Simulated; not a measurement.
Stackings of close-packed layers of ZrN (capitals for Zr, lower case for the other element), each relaxed to a stress under 0.05 GPa; energies count from the stacking AcBaCb (Fm-3m).

These are results of an electronic-structure code, DFT PBE, scalar-relativistic, plane waves, PAW, not measurements.

Cutoff 420 eV, Gaussian smearing of 0.10 eV, energies at zero smearing, symmetry of each start kept, no spin polarisation.

```tsv
start	atoms	k mesh	excess energy (meV/atom)	excess energy on a denser mesh (meV/atom)	spacing of like layers (Å)	a (Å)	denser mesh
AbAc	4	12×12×9	351.5	350.2	2.844	3.201	21×21×18
AcBc	4	12×12×9	48.3	47.2	2.750	3.191	21×21×18
AcBcAbCb	8	12×12×5	-3.2	-3.6	2.702	3.220	21×21×10
AcBaCbAbCaBc	12	12×12×3	13.3	11.1	2.692	3.227	21×21×6
AcBaCaBaCb	10	12×12×4	18.4	16.9	2.697	3.223	21×21×8
AcBcAcBcAbCb	12	12×12×3	19.7	18.2	2.718	3.211	21×21×6
```

Zero in every row: gap on the mesh (eV).

Spin polarisation was left out, and a magnetic state may lie lower.

Small energy differences in metals hang on the k mesh (about 10 mJ/m² or 1 to 2 meV/atom on the mesh of the relaxation).

Cost: 6 runs of about 7.9 core-minutes in all, on Intel Xeon 6975P-C (Granite Rapids) (shared hosts).